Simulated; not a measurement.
**Relaxing Ti₂Sn**

Method: DFT PBE, scalar-relativistic, plane waves, PAW.

Ti₂Sn was placed on the cubic Laves (C15) structure type (Fd-3m, No. 227), with Sn in place of Mg, Ti in place of Cu, at a guessed volume.

Input of the last, converged step (default PAW datasets):

```yaml
crystal:
  lattice:
    - [0.0, 3.8672956326, 3.8672956326]
    - [3.8672956326, 0.0, 3.8672956326]
    - [3.8672956326, 3.8672956326, 0.0]
  atoms:
    - { symbol: Ti, position: [0.125, 0.125, 0.125] }
    - { symbol: Ti, position: [0.625, 0.125, 0.125] }
    - { symbol: Ti, position: [0.125, 0.125, 0.625] }
    - { symbol: Ti, position: [0.125, 0.625, 0.125] }
    - { symbol: Sn, position: [0.5, 0.5, 0.5] }
    - { symbol: Sn, position: [0.75, 0.75, 0.75] }
basis:
  ecutwfc: 420
kpoints:
  mp_grid: { grid: [8, 8, 8] }
hamiltonian:
  xc: pbe
scf:
  occupations: { method: gaussian, width: 0.1 }
output:
  forces: true
  stress: true
  eigenvalues: true
  write_density: true
  write_potential: true
  elf: true
  volumetric_format: npy
relax:
  adjacent_minimum: "off"
  f_tol: 0.01
  max_steps: 80
  cell: { stress_tol: 0.05 }
```

Launched as:

```bash
dft run input.yaml --threads 1 --pin off --max-ram 2560MiB --backend cpu --events-out ev --progress --plain --runs-dir out
```

It took 51 s on 1 thread of Arm Neoverse V1 (shared host), peak memory 0.46 GiB.

The program printed at the end:

```
SCF converged after 8 iterations
Free energy (F): -22047.150801 eV
Harris-Foulkes:  -22047.150801 eV  (|F-HF|=7.28e-12)
Internal energy: -22047.091612 eV  (E = F + TS)
E sigma→0 (E₀):  -22047.121206 eV
Entropy (-TS):   -0.059190 eV (-9.865 meV/atom)
Fermi energy:    13.369762 eV
--- Per-component energies (eV) ---
  E_band       = -708.142376
  E_kinetic    = 1471.254463
  E_local      = -4746.143342  (includes V_loc(G=0)·N_el)
  E_nonlocal   = -26.041252
  E_hartree    = 2340.496077
  E_xc         = -1155.238920
  E_vxc        = -680.890407  (∫ρ·V_xc dr)
  E_paw        = -12471.211510  (= ΣΔE_a)
  E_vpaw       = -1407.314483  (= ΣTr[D̂ρ^β])
  E_aug_tail   = 0.000490  (compensation charges beyond the density's cutoff)
  E_ewald      = -7460.207620
  E_smearing   = -0.059190  (= −TS)
  E_closure    =  0.000000  (closes the sum)
  Σ components = -22047.150801   (vs F -22047.150801, Δ=0.00e0)
--- Forces (eV/Å), atoms counted from 1 ---
  atom   1  Ti     0.00000000     0.00000000     0.00000000
  atom   2  Ti     0.00000000     0.00000000     0.00000000
  atom   3  Ti     0.00000000     0.00000000     0.00000000
  atom   4  Ti     0.00000000     0.00000000     0.00000000
  atom   5  Sn     0.00000000     0.00000000     0.00000000
  atom   6  Sn     0.00000000     0.00000000     0.00000000
  max |Σ_I F_I| component: 3.24e-17 eV/Å
--- Stress (GPa, compression-positive) ---
       -0.000399       0.000000       0.000000
        0.000000      -0.000399       0.000000
        0.000000       0.000000      -0.000399
  P = ⅓ Tr σ = -0.0004 GPa (-0.004 kbar)
--- Relaxed structure (3 steps of the walk, 3 accepted, 1 SCFs on fresh bases) ---
  F+E_penalty+E_count = -22047.15080125 eV   max|allowed force component| = 1.426e-16 eV/Å   (the final SCF, on the basis selected at the relaxed cell)
  cell:  # Å, volume = 115.0835 Å³
    - [0.000000, 3.860655, 3.860655]
    - [3.860655, 0.000000, 3.860655]
    - [3.860655, 3.860655, 0.000000]
  atoms:
    - { symbol: Ti, position: [0.125000, 0.125000, 0.125000] }
    - { symbol: Ti, position: [0.625000, 0.125, 0.125] }
    - { symbol: Ti, position: [0.125000, 0.125000, 0.625000] }
    - { symbol: Ti, position: [0.125, 0.625000, 0.125] }
    - { symbol: Sn, position: [0.500000, 0.500000, 0.500000] }
    - { symbol: Sn, position: [0.750000, 0.750000, 0.750000] }
```

Absolute energies hang on the potentials; compare differences alone.

The result has space group Fd-3m (No. 227). Ti is coordinated by 6 Ti at 2.73 Å and 6 Sn at 3.20 Å; around Sn lie 12 Ti at 3.20 Å and 4 Sn at 3.34 Å.

Against the elements it lies at 0.00 eV/atom. Formation energies are uncorrected and refer to the elements' standard structures at the same level.

For metals, differences of a few meV/atom aren't resolved.

Symmetry constrained the relaxation, so the result can be a saddle point.